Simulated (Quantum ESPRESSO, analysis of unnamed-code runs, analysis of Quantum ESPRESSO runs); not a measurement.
# Substitutional Se in Si: charge-transition level, PBE (Quantum ESPRESSO), part 3 of 6

Subject: substitutional Se in Si. Wanted: its charge-transition level, in one set-up (PBE, JTH 2.0 PBE, 32-site cell, PBE lattice, k: the single point 1/4 1/4 1/4 then 2x2x2 shifted, dielectric constants 11.7 and 11.7 (handbook)). The model is a cell of 32 host atoms with 1 Si taken out and 1 Se put in. The level is the Fermi energy at which two charge states have equal formation energy, after a correction for the images of the charge. Other potentials or another program check that the number doesn't hang on one set of files.

Quantum ESPRESSO 7.5; PBE, JTH 2.0 PBE, 32-site cell, PBE lattice, k: the single point 1/4 1/4 1/4 then 2x2x2 shifted, dielectric constants 11.7 and 11.7 (handbook).

So far: The starting structure; Relaxation, charge +2; Single point, charge +2.

## 4. Relaxation, charge +1

Level of this step: Quantum ESPRESSO plane-wave DFT, PBE, JTH 2.0 PBE potentials; relaxation of all atoms of a defect supercell (Quantum ESPRESSO).

The input, pw.in:

```
&CONTROL
  calculation = 'relax'
  prefix = 'pwscf'
  outdir = './tmp'
  pseudo_dir = './pseudo'
  tprnfor = .true.
  disk_io = 'low'
  nstep = 70
  forc_conv_thr = 0.00078
  etot_conv_thr = 0.0001
/
&SYSTEM
  ibrav = 0
  nat = 32
  ntyp = 2
  ecutwfc = 36
  ecutrho = 216
  nbnd = 69
  occupations = 'smearing'
  smearing = 'fd'
  degauss = 0.00073499
  nspin = 2
  starting_magnetization(1) = 0.125
  starting_magnetization(2) = 0.0833
  tot_magnetization = 1
  tot_charge = 1
  nosym = .true.
/
&ELECTRONS
  conv_thr = 3d-08
  electron_maxstep = 100
  mixing_beta = 0.3
/
&IONS
  ion_dynamics = 'bfgs'
/
ATOMIC_SPECIES
Si    28.0850 Si.GGA_PBE-JTH.UPF
Se    78.9710 Se.GGA_PBE-JTH.UPF
CELL_PARAMETERS angstrom
  -5.4694086371    5.4694086371    5.4694086371
   5.4694086371   -5.4694086371    5.4694086371
   5.4694086371    5.4694086371   -5.4694086371
ATOMIC_POSITIONS crystal
Si    -0.0030309426   -0.0058744934    0.4948308434
Si    -0.0034028818    0.2480261708    0.2526878911
[... 1 atom line left out ...]
Si    -0.0022477347    0.7508237454    0.7541206931
Si     0.2557420412    0.0003584433    0.2515187631
[... 1 atom line left out ...]
Si     0.2524951335    0.4961279226    0.7501800216
Si     0.2532578548    0.7517935294    0.5062398244
[... 2 atom lines left out ...]
Se     0.4950501439    0.5007277312    0.5001436981
Si     0.5001426016    0.7465213500    0.2529674160
[... 1 atom line left out ...]
Si     0.7493810533    0.2499686571    0.5050304339
Si     0.7493269542    0.4944205245    0.2496824538
[... 7 atom lines left out ...]
Si     0.2437824041    0.4962416572    0.4953670661
[... 2 atom lines left out ...]
Si     0.5036690856    0.2472516316    0.5007684704
Si     0.4971040919    0.5022366300    0.2465867031
[... 4 atom lines left out ...]
Si     0.7552691606    0.7547322812    0.7556654324
K_POINTS crystal
1
0.25 0.25 0.25 1.0
```

The run is started by

```sh
$ OMP_NUM_THREADS=1 mpirun -n 4 pw.x -in pw.in > pw.out
```

Log:

```text
[banner, memory and clock lines left out]
          URL

     file Si.GGA_PBE-JTH.UPF: wavefunction(s)  0S 0P renormalized
     file Se.GGA_PBE-JTH.UPF: wavefunction(s)  0S 4P 0P renormalized

     bravais-lattice index     =            0
     lattice parameter (alat)  =      17.9019  a.u.
     unit-cell volume          =    4416.4947 (a.u.)^3
     number of atoms/cell      =           32
     number of atomic types    =            2
     number of electrons       =       129.00 (up:  65.00, down:  64.00)
     number of Kohn-Sham states=           69
     kinetic-energy cutoff     =      36.0000  Ry
     charge density cutoff     =     216.0000  Ry
     scf convergence threshold =      3.0E-08
     mixing beta               =       0.3000
     number of iterations used =            8  plain     mixing
     energy convergence thresh.=      1.0E-04
     force convergence thresh. =      7.8E-04
     Exchange-correlation= SLA PW PBX PBC
                           (   1   4   3   4   0   0   0)
     nstep                     =           70

     celldm(1)=  17.901930  celldm(2)=   0.000000  celldm(3)=   0.000000
     celldm(4)=   0.000000  celldm(5)=   0.000000  celldm(6)=   0.000000

     crystal axes: (cart. coord. in units of alat)
               a(1) = (  -0.577350   0.577350   0.577350 )
               a(2) = (   0.577350  -0.577350   0.577350 )
               a(3) = (   0.577350   0.577350  -0.577350 )

     reciprocal axes: (cart. coord. in units 2 pi/alat)
               b(1) = ( -0.000000  0.866025  0.866025 )
               b(2) = (  0.866025 -0.000000  0.866025 )
               b(3) = (  0.866025  0.866025  0.000000 )

     PseudoPot. # 1 for Si read from file:
     Si.GGA_PBE-JTH.UPF
     Pseudo is Projector augmented-wave + core cor, Zval =  4.0
     Generated using ATOMPAW code
     Shape of augmentation charge: BESSEL
     Using radial grid of  988 points,  4 beta functions with:
                l(1) =   0
                l(2) =   0
                l(3) =   1
                l(4) =   1
     Q(r) pseudized with 0 coefficients

     PseudoPot. # 2 for Se read from file:
     Se.GGA_PBE-JTH.UPF
     Pseudo is Projector augmented-wave + core cor, Zval =  6.0
     Generated using ATOMPAW code
     Shape of augmentation charge: BESSEL
     Using radial grid of 1059 points,  4 beta functions with:
                l(1) =   0
                l(2) =   0
                l(3) =   1
                l(4) =   1
     Q(r) pseudized with 0 coefficients

     atomic species   valence    mass     pseudopotential
     Si                4.00    28.08500     Si( 1.00)
     Se                6.00    78.97100     Se( 1.00)

     Starting magnetic structure
     atomic species   magnetization
     Si              0.125
     Se              0.083

     No symmetry found

   Cartesian axes

     site n.     atom                  positions (alat units)
         1        Si     tau(   1) = (   0.2840490   0.2873324  -0.2908323  )
         2        Si     tau(   2) = (   0.2910521   0.0007268  -0.0046561  )
         3        Si     tau(   3) = (   0.2918818  -0.2920663   0.2911398  )
         4        Si     tau(   4) = (   0.8701778   0.0006058  -0.0032012  )
         5        Si     tau(   5) = (  -0.0022314   0.2926602   0.0026453  )
         6        Si     tau(   6) = (  -0.0043721   0.0022089   0.2867098  )
         7        Si     tau(   7) = (   0.5737781   0.2924552  -0.0008989  )
         8        Si     tau(   8) = (   0.5801074   0.0044480   0.2879890  )
         9        Si     tau(   9) = (  -0.2910538   0.2925908   0.2912956  )
        10        Si     tau(  10) = (   0.2879226   0.5807959  -0.0039266  )
        11        Se     tau(  11) = (   0.2920361   0.2854801   0.2861545  )
        12        Si     tau(  12) = (   0.2882976   0.0038040   0.5737110  )
        13        Si     tau(  13) = (   0.0032153   0.8689375   0.0030064  )
        14        Si     tau(  14) = (   0.0032436   0.5799153   0.2853954  )
        15        Si     tau(  15) = (  -0.0030161   0.2913245   0.5739237  )
        16        Si     tau(  16) = (  -0.0013890   0.0032237   0.8620838  )
        17        Si     tau(  17) = (   0.1459886   0.1393276  -0.1441586  )
[...]
25        Si     tau(  25) = (   0.1449619   0.7168297  -0.1423713  )
        26        Si     tau(  26) = (   0.1410761   0.4371615   0.1444255  )
        27        Si     tau(  27) = (   0.1453302   0.1394036   0.4346027  )
        28        Si     tau(  28) = (   0.1455672  -0.1492570   0.7231524  )
        29        Si     tau(  29) = (  -0.1481489   0.7213144   0.1479696  )
        30        Si     tau(  30) = (  -0.1429828   0.4374831   0.4305557  )
        31        Si     tau(  31) = (  -0.1401726   0.1422077   0.7192437  )
        32        Si     tau(  32) = (   0.4359737   0.4365936   0.4355161  )

     number of k points=     1  Fermi-Dirac smearing, width (Ry)=  0.0007
                       cart. coord. in units 2pi/alat
        k(    1) = (   0.4330127   0.4330127   0.4330127), wk =   1.0000000

     Dense  grid:   236601 G-vectors     FFT dimensions: (  90,  90,  90)

     Smooth grid:   128951 G-vectors     FFT dimensions: (  72,  72,  72)

     Check: negative core charge=   -0.000010
     Generating pointlists ...
     new r_m :   0.0991 (alat units)  1.7739 (a.u.) for type    1
     new r_m :   0.1024 (alat units)  1.8330 (a.u.) for type    2

     Initial potential from superposition of free atoms

     starting charge     129.9826, renormalised to     129.0000

     negative rho (up, down):  1.036E-01 8.058E-02
     Starting wfcs are  256 randomized atomic wfcs
     Checking if some PAW data can be deallocated...

     Self-consistent Calculation

     iteration #  1     ecut=    36.00 Ry     beta= 0.30
     Davidson diagonalization with overlap
     ethr =  1.00E-02,  avg # of iterations =  2.0

     Threshold (ethr) on eigenvalues was too large:
     Diagonalizing with lowered threshold

     Davidson diagonalization with overlap
     ethr =  8.71E-04,  avg # of iterations =  2.0

     negative rho (up, down):  1.015E-01 8.591E-02

     total energy              =   -1638.39633107 Ry
     estimated scf accuracy    <       1.21907796 Ry

     total magnetization       =     1.00 Bohr mag/cell
     absolute magnetization    =     1.16 Bohr mag/cell

     iteration #  2     ecut=    36.00 Ry     beta= 0.30
     Davidson diagonalization with overlap
     ethr =  9.45E-04,  avg # of iterations =  2.5

     negative rho (up, down):  9.837E-02 9.018E-02

     total energy              =   -1638.22503173 Ry
[...]
Si               0.7497935477        0.0025177226        0.7504511477
Si               0.7530277973        0.2493872900        0.5007401063
Si               0.7528591549        0.4993650535        0.2505748945
Si               0.7497135744        0.7495609194        0.0038527280
[...]
NEW-OLD atomic charge density approx. for the potential

     Check: negative core charge=   -0.000010

     negative rho (up, down):  9.038E-02 9.020E-02
     Generating pointlists ...

     Self-consistent Calculation

     iteration #  1     ecut=    36.00 Ry     beta= 0.30
     Davidson diagonalization with overlap
     ethr =  1.00E-06,  avg # of iterations =  2.0

     Threshold (ethr) on eigenvalues was too large:
     Diagonalizing with lowered threshold

     Davidson diagonalization with overlap
     ethr =  6.45E-09,  avg # of iterations =  5.5

     negative rho (up, down):  9.038E-02 9.020E-02

     total energy              =   -1638.08450176 Ry
     estimated scf accuracy    <       0.00001517 Ry

     total magnetization       =     1.00 Bohr mag/cell
     absolute magnetization    =     1.13 Bohr mag/cell

     iteration #  2     ecut=    36.00 Ry     beta= 0.30
     Davidson diagonalization with overlap
     ethr =  1.18E-08,  avg # of iterations =  2.0

     negative rho (up, down):  9.038E-02 9.020E-02

     total energy              =   -1638.08450204 Ry
     estimated scf accuracy    <       0.00000507 Ry

     total magnetization       =     1.00 Bohr mag/cell
     absolute magnetization    =     1.13 Bohr mag/cell

     iteration #  3     ecut=    36.00 Ry     beta= 0.30
     Davidson diagonalization with overlap
     ethr =  3.93E-09,  avg # of iterations =  1.0

     negative rho (up, down):  9.039E-02 9.020E-02

     total energy              =   -1638.08450221 Ry
     estimated scf accuracy    <       0.00000130 Ry

     total magnetization       =     1.00 Bohr mag/cell
     absolute magnetization    =     1.13 Bohr mag/cell

     iteration #  4     ecut=    36.00 Ry     beta= 0.30
     Davidson diagonalization with overlap
     ethr =  1.01E-09,  avg # of iterations =  4.0

     negative rho (up, down):  9.039E-02 9.020E-02

     total energy              =   -1638.08450236 Ry
     estimated scf accuracy    <       0.00000014 Ry

     total magnetization       =     1.00 Bohr mag/cell
     absolute magnetization    =     1.13 Bohr mag/cell

     iteration #  5     ecut=    36.00 Ry     beta= 0.30
     Davidson diagonalization with overlap
     ethr =  1.10E-10,  avg # of iterations = 11.5

     negative rho (up, down):  9.039E-02 9.020E-02

     total energy              =   -1638.08450269 Ry
     estimated scf accuracy    <       0.00000001 Ry

     total magnetization       =     1.00 Bohr mag/cell
     absolute magnetization    =     1.13 Bohr mag/cell

     iteration #  6     ecut=    36.00 Ry     beta= 0.30
     Davidson diagonalization with overlap
     ethr =  1.06E-11,  avg # of iterations =  3.5

     negative rho (up, down):  9.039E-02 9.020E-02

     total energy              =   -1638.08450268 Ry
     estimated scf accuracy    <          3.8E-09 Ry

     total magnetization       =     1.00 Bohr mag/cell
     absolute magnetization    =     1.13 Bohr mag/cell

     iteration #  7     ecut=    36.00 Ry     beta= 0.30
     Davidson diagonalization with overlap
     ethr =  2.94E-12,  avg # of iterations =  3.5

     negative rho (up, down):  9.039E-02 9.020E-02

     total energy              =   -1638.08450268 Ry
     estimated scf accuracy    <          3.8E-10 Ry

     total magnetization       =     1.00 Bohr mag/cell
     absolute magnetization    =     1.13 Bohr mag/cell

     iteration #  8     ecut=    36.00 Ry     beta= 0.30
     Davidson diagonalization with overlap
     ethr =  2.94E-13,  avg # of iterations = 11.0

     negative rho (up, down):  9.039E-02 9.020E-02

     Magnetic moment per site  (integrated on atomic sphere of radius R)
[...]
atom  25 (R=0.099)  charge=  1.6418  magn=  0.0046
     atom  26 (R=0.099)  charge=  1.6092  magn=  0.0501
     atom  27 (R=0.099)  charge=  1.6089  magn=  0.0506
     atom  28 (R=0.099)  charge=  1.6416  magn=  0.0046
     atom  29 (R=0.099)  charge=  1.6417  magn=  0.0046
     atom  30 (R=0.099)  charge=  1.6419  magn=  0.0046
     atom  31 (R=0.099)  charge=  1.6421  magn=  0.0046
     atom  32 (R=0.099)  charge=  1.6092  magn=  0.0503

     End of self-consistent calculation

 ------ SPIN UP ------------

          k = 0.4330 0.4330 0.4330 ( 16100 PWs)   bands (ev):

[...]
6.4508   7.3798   7.3831   7.3856   7.6741

 ------ SPIN DOWN ----------

          k = 0.4330 0.4330 0.4330 ( 16100 PWs)   bands (ev):

    -8.1745  -4.9190  -4.9182  -4.9179  -4.4100  -3.1499  -3.1489  -3.1476
    -3.0295  -3.0290  -3.0273  -3.0233  -3.0225  -2.9940  -2.9924  -2.9918
    -1.2570  -0.3616  -0.3603  -0.3578  -0.2002  -0.1983  -0.1976  -0.1970
    -0.1968  -0.1959  -0.1912  -0.1903   1.8708   1.8721   1.8748   1.9908
     2.3332   2.3336   2.3346   2.5972   2.6285   2.6294   2.6298   2.6806
     2.6811   2.6860   2.6875   2.6881   3.5944   3.5953   3.5959   3.9125
     3.9143   3.9151   3.9564   3.9577   3.9610   4.0272   4.0279   4.0295
     5.1147   5.1157   5.1166   5.3685   5.3693   5.3878   5.3892   5.3900
     6.6399   7.4815   7.4844   7.4870   7.6941

     the spin up/dw Fermi energies are     6.7863    5.7785 ev

!    total energy              =   -1638.08450268 Ry
     total all-electron energy =     -1638.084503 Ry
     estimated scf accuracy    <          1.5E-10 Ry
     smearing contrib. (-TS)   =      -0.00000000 Ry
     internal energy E=F+TS    =   -1638.08450268 Ry

     The total energy is F=E-TS. E is the sum of the following terms:
     one-electron contribution =      87.54238134 Ry
     hartree contribution      =      19.63777722 Ry
     xc contribution           =    -154.26230312 Ry
     ewald contribution        =    -276.60419736 Ry
     one-center paw contrib.   =   -1314.39816077 Ry

     total magnetization       =     1.00 Bohr mag/cell
     absolute magnetization    =     1.13 Bohr mag/cell

     convergence has been achieved in   8 iterations

     negative rho (up, down):  9.039E-02 9.020E-02

     Forces acting on atoms (cartesian axes, Ry/au):

[...]
atom   25 type  1   force =     0.00009952   -0.00039327    0.00015158
     atom   26 type  1   force =    -0.00062794   -0.00034879    0.00001203
     atom   27 type  1   force =    -0.00010538   -0.00039024    0.00042758
     atom   28 type  1   force =     0.00040403    0.00000212   -0.00001998
     atom   29 type  1   force =     0.00022717   -0.00024216    0.00012835
     atom   30 type  1   force =     0.00026069   -0.00022951    0.00033033
     atom   31 type  1   force =     0.00050028    0.00021805   -0.00010267
     atom   32 type  1   force =    -0.00003932   -0.00016422    0.00041555

     Total force =     0.003089     Total SCF correction =     0.000011
     Energy error            =      4.2E-05 Ry
     Gradient error          =      6.7E-04 Ry/Bohr

     bfgs converged in  13 scf cycles and  12 bfgs steps
     (criteria: energy <  1.0E-04 Ry, force <  7.8E-04 Ry/Bohr)

     End of BFGS Geometry Optimization

     Final energy             =   -1638.0845026835 Ry

     File ./tmp/pwscf.bfgs deleted, as requested
Begin final coordinates

ATOMIC_POSITIONS (crystal)
[...]
Si               0.4998822704       -0.0006673297        0.7515463928
Si               0.5000548502        0.2316903231        0.5010048669
Si               0.4996550143        0.4994723792        0.2321732345
Si               0.4995600886        0.7504748062        0.0001200110
Si               0.7507801437       -0.0009667283        0.5003701639
Si               0.7484481197        0.2482832871        0.2496140190
Si               0.7505771503        0.4994660574        0.0003759961
Si               0.7679323022        0.7676297492        0.7689322083
End final coordinates
```

Hardware: 4 MPI ranks of Arm Neoverse V1, shared host.

The steps of the relaxation:

```tsv
step	energy less that of the first step (eV)
0	0.0000
1	-0.4857
2	-0.7317
3	-0.8187
4	-0.8462
5	-0.8725
6	-0.8846
7	-0.8863
8	-0.8878
9	-0.8890
10	-0.8898
11	-0.8906
12	-0.8911
```

The atoms that moved most (Å):

```tsv
atom	dx	dy	dz	length
Si23	0.113	-0.056	-0.078	0.148
Si27	-0.108	-0.050	0.078	0.142
Si26	-0.064	0.067	-0.106	0.141
Si32	0.074	0.071	0.067	0.123
Si12	0.022	-0.052	0.045	0.072
Si4	-0.054	0.017	0.040	0.069
Si5	0.006	-0.050	-0.045	0.067
Si19	0.018	-0.005	-0.063	0.066
```

The relaxed structure:

```
CELL_PARAMETERS angstrom
-5.46941 5.46941 5.46941
5.46941 -5.46941 5.46941
5.46941 5.46941 -5.46941
ATOMIC_POSITIONS crystal
Si 0.99972 0.99937 0.50012
Si 0.99650 0.24648 0.24742
Si 0.99969 0.49989 0.00090
Si 0.00296 0.74957 0.75072
Si 0.24708 0.99682 0.24755
Si 0.24638 0.24651 0.99714
Si 0.24941 0.49948 0.75361
Si 0.24971 0.75262 0.50077
Si 0.49973 0.99960 0.00037
Si 0.49961 0.24952 0.75381
Se 0.49959 0.49960 0.50033
Si 0.49953 0.75264 0.25027
Si 0.74979 0.00252 0.75045
Si 0.75303 0.24939 0.50074
Si 0.75286 0.49937 0.25057
Si 0.74971 0.74956 0.00385
Si 0.00019 0.99987 0.25156
Si 0.99985 0.25103 0.00082
Si 0.99938 0.49957 0.75178
Si 0.99947 0.75053 0.50064
Si 0.25114 0.99995 0.00062
Si 0.24834 0.24828 0.74893
Si 0.23159 0.49946 0.50062
Si 0.24884 0.74866 0.24993
Si 0.49988 0.99933 0.75155
Si 0.50005 0.23169 0.50100
Si 0.49966 0.49947 0.23217
Si 0.49956 0.75047 0.00012
Si 0.75078 0.99903 0.50037
Si 0.74845 0.24828 0.24961
Si 0.75058 0.49947 0.00038
Si 0.76793 0.76763 0.76893
```

Neighbours of Se11 at the end:

```tsv
atom	distance (Å)
Si23	2.539
Si27	2.540
Si26	2.542
Si32	2.542
Si5	3.889
Si8	3.890
Si13	3.890
Si15	3.891
Si2	3.891
Si12	3.891
Si6	3.892
Si4	3.894
Si7	3.894
Si16	3.895
Si10	3.895
Si14	3.896
```

Read from the output:

- total moment: 1.0000 μB
- integral of the absolute spin density: 1.133 μB

First to last step the energy falls by 0.891 eV; the largest move, 0.15 Å, is that of Si23. Judged within 0.08 Å, the space group went from P1 to I-43m.

(Part 3 of 6 ends here.)

[Logs are printed without paths, hosts, clocks, repeated set-up lines and the standing remarks that a program may print on its own settings, such as how far it seeks lower states.]

[Hosts, paths, dates, database ids (printed as entryN), source tags and the programs' standing remarks are cut or masked in the printed files.]

[For some hosts the program warned that the k-mesh of the response run may be too coarse for force constants and the static dielectric constant; such warnings are not shown here.]
